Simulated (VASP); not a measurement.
## A VASP 6.6.1 single-point calculation on BeSe

INCAR

```
NELM = 54
LREAL = .FALSE.
NBANDS = 11
SIGMA = 0.02
NSW = 0
ENCUT = 520
LCHARG = .FALSE.
LWAVE = .FALSE.
ISIF = 2
GGA = RE
ISMEAR = -1
PREC = Accurate
EDIFF = 1E-7
IBRION = -1
LASPH = .TRUE.
```

KPOINTS

```
KPOINTS created by Atomic Simulation Environment
0
Gamma
8 8 8
0 0 0
```

POSCAR

```
Be Se
 1.0000000000000000
     0.0999355585000000    2.5730836561000001    2.5730836561000001
     2.5730836561000001    0.0999355585000000    2.5730836561000001
     2.5730836561000001    2.5730836561000001    0.0999355585000000
 Be  Se
   1   1
Cartesian
  0.0120850504904467  0.0120850504904467  0.0120850504904467
  1.2994406671845529  1.2994406671845529  1.2994406671845531
```

The recommended PBE PAW datasets give the neutral cell 8 valence electrons.

Command

```
mpirun -np 1 vasp_std
```

OSZICAR

```
N       E                     dE             d eps       ncg     rms          rms(c)
DAV:   1     0.230908673258E+02    0.23091E+02   -0.36488E+03  1430   0.613E+02
DAV:   2    -0.711414668008E+01   -0.30205E+02   -0.28892E+02  1893   0.111E+02
DAV:   3    -0.834451717880E+01   -0.12304E+01   -0.12282E+01  1832   0.230E+01
DAV:   4    -0.834962614137E+01   -0.51090E-02   -0.51083E-02  1713   0.167E+00
DAV:   5    -0.834964143015E+01   -0.15289E-04   -0.15289E-04  1797   0.944E-02    0.381E+00
DAV:   6    -0.825529702071E+01    0.94344E-01   -0.54540E-02  1712   0.131E+00    0.236E+00
DAV:   7    -0.822271442302E+01    0.32583E-01   -0.10450E-01  1844   0.176E+00    0.284E-01
DAV:   8    -0.822467527670E+01   -0.19609E-02   -0.48753E-03  1597   0.435E-01    0.622E-02
DAV:   9    -0.822477518469E+01   -0.99908E-04   -0.11921E-04  1959   0.733E-02    0.238E-02
DAV:  10    -0.822483426480E+01   -0.59080E-04   -0.59099E-05  1576   0.467E-02    0.854E-03
DAV:  11    -0.822484207853E+01   -0.78137E-05   -0.10131E-05  1830   0.201E-02    0.308E-03
DAV:  12    -0.822484276704E+01   -0.68851E-06   -0.13886E-06  1643   0.736E-03    0.603E-04
DAV:  13    -0.822484280807E+01   -0.41030E-07   -0.33403E-08  1726   0.122E-03
   1 F= -.82248428E+01 E0= -.82248428E+01  d E =-.443679E-11
```

Standard output (part)

```
POSCAR found type information on POSCAR BeSe
 POSCAR found :  2 types and       2 ions
 LDA part: xc-table for (Slater+PW92), standard interpolation
 POSCAR, INCAR and KPOINTS ok, starting setup
 WAVECAR not read
 entering main loop
```

From OUTCAR

```
k-points           NKPTS =     65   k-points in BZ     NKDIM =     65   number of bands    NBANDS=     11

   NELECT =       8.0000    total number of electrons

   dimension x,y,z NGX =    28 NGY =   28 NGZ =   28
   dimension x,y,z NGXF=    56 NGYF=   56 NGZF=   56

  energy-cutoff  :      520.00
  volume of cell :       32.09
      direct lattice vectors                 reciprocal lattice vectors
     0.099935558  2.573083656  2.573083656    -0.206022738  0.198320213  0.198320213
     2.573083656  0.099935558  2.573083656     0.198320213 -0.206022738  0.198320213
     2.573083656  2.573083656  0.099935558     0.198320213  0.198320213 -0.206022738

 k-points in reciprocal lattice and weights: KPOINTS created by Atomic Simulation Env
   0.00000000  0.00000000  0.00000000       0.002
   0.12500000  0.00000000  0.00000000       0.012
   0.25000000  0.00000000  0.00000000       0.012
   0.37500000  0.00000000  0.00000000       0.012
   0.50000000  0.00000000  0.00000000       0.006
   0.12500000  0.12500000  0.00000000       0.012
   0.25000000  0.12500000  0.00000000       0.023
   0.37500000  0.12500000  0.00000000       0.023
   ...

 E-fermi :   4.6101

 k-point     1 :       0.0000    0.0000    0.0000
  band No.  band energies     occupation
      1     -10.1774      2.00000
      2       3.6292      2.00000
      3       4.2013      2.00000
      4       4.2013      2.00000
      5       8.1115      0.00000
      6       9.2919      0.00000
      7       9.2919      0.00000
      8       9.3879      0.00000
      9      16.5092      0.00000
     10      16.6853      0.00000
     11      16.6853      0.00000

 k-point     2 :       0.1250    0.0000    0.0000
  band No.  band energies     occupation
      1     -10.0019      2.00000
      2       2.7436      2.00000
      3       3.4868      2.00000
      4       3.9336      2.00000
      5       8.3653      0.00000
      6       9.3512      0.00000
      7       9.6727      0.00000
      8      10.8233      0.00000
      9      15.4920      0.00000
     10      15.8244      0.00000
     11      16.6232      0.00000

 k-point     3 :       0.2500    0.0000    0.0000
  band No.  band energies     occupation
      1      -9.5190      2.00000
      2       0.5035      2.00000
      3       3.0536      2.00000
      4       3.4196      2.00000
      5       8.5083      0.00000
      6       9.7475      0.00000
      7      10.1800      0.00000
      8      12.9010      0.00000
      9      15.0092      0.00000
     10      15.7352      0.00000
     11      16.3982      0.00000

 k-point     4 :       0.3750    0.0000    0.0000
  band No.  band energies     occupation
      1      -8.9075      2.00000
      2      -1.3234      2.00000
      3       2.7328      2.00000
      4       3.0163      2.00000
      5       8.4412      0.00000
      6       9.8521      0.00000
      7      10.1796      0.00000
      8      13.9682      0.00000
      9      15.9457      0.00000
     10      17.3421      0.00000
     11      17.3744      0.00000

 k-point     5 :       0.5000    0.0000    0.0000
  band No.  band energies     occupation
      1      -8.5903      2.00000
      2      -2.0621      2.00000
      3       2.6188      2.00000
      4       2.8704      2.00000
      5       8.3993      0.00000
      6       9.7841      0.00000
      7      10.0886      0.00000
      8      14.1291      0.00000
      9      17.2646      0.00000
     10      18.8853      0.00000
     11      19.2453      0.00000

 ...

  Total        1.7848240      1.7848240      1.7848240     -0.6213206     -0.6213206     -0.6213206
  in kB       89.1187177     89.1187177     89.1187177    -31.0233917    -31.0233917    -31.0233917
  external PRESSURE =      89.1187177 kB  Pullay stress =       0.0000000 kB

 POSITION                                       TOTAL-FORCE (eV/Angst)
 -----------------------------------------------------------------------------------
      0.01209      0.01209      0.01209         0.016941      0.016941      0.016941
      1.29944      1.29944      1.29944        -0.016941     -0.016941     -0.016941
 -----------------------------------------------------------------------------------
    total drift:                               -0.000029     -0.000029     -0.000029

  FREE ENERGIE OF THE ION-ELECTRON SYSTEM (eV)
  ---------------------------------------------------
  free  energy   TOTEN  =        -8.2248428081 eV

  energy  without entropy=       -8.2248428081  energy(sigma->0) =       -8.22484281
```

It converged. Results: gap between bands v and c on the k mesh 2.30 eV; least direct gap on the k mesh 3.91 eV; pressure 8.9 GPa; largest force 0.03 eV/Å. Band v is the last that the valence electrons fill when counted band by band, and c is the next.

On sound settings PBE gives a gap of 2.23 eV on its mesh and a pressure of 7.2 GPa for the intended cell.

The run took about 23 s on one core of a shared host (Intel Xeon Platinum 8488C) and held 0.17 GiB at most.
